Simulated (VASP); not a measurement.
The system is KH.

```xyz
2
Lattice="0.0000 2.9672 2.8291 2.9672 0.0000 2.8291 2.9672 2.9672 0.0000" Properties=species:S:1:pos:R:3 pbc="T T T"
K     0.0000    0.0000    0.0000
H     2.9672    2.9672    2.8291
```

The cell was built by a generator and needn't be a form met in nature.

The cell isn't the ideal one: biaxial_xy strain +4.9%.

Program: VASP 6.6.1. Alike in all runs: task single point; potentials or basis VASP PAW PBE potentials, release 64 (K_sv, H); no spin polarisation; cell biaxial_xy strain +4.9%; cutoff (eV) 520.

Problem. Order these runs on this cell by their band gap on the k mesh, lowest first.
A. level PBE; k mesh 8 × 8 × 8; smearing fermi-dirac 0.02 eV
B. level HSE06; k mesh 6 × 6 × 6; smearing gaussian 0.01 eV; exchange at q = 0 truncated; grid for exact exchange (PRECFOCK) Normal; screening parameter 0.2079 1/A
C. level r2SCAN; k mesh 8 × 8 × 8; smearing gaussian 0.01 eV

Solution. A (3.41 eV), C (3.86 eV), B (4.44 eV).

A k mesh can miss the band edges.

Wall time of the runs with 2 atoms in the input: PBE single point, 26 s; r2SCAN single point, 70 s; HSE06 single point, 19 min. They ran on one MPI rank of Intel Xeon 6975P-C (Granite Rapids). This isn't a like-for-like benchmark. The hosts were shared with other jobs, which can slow a run.
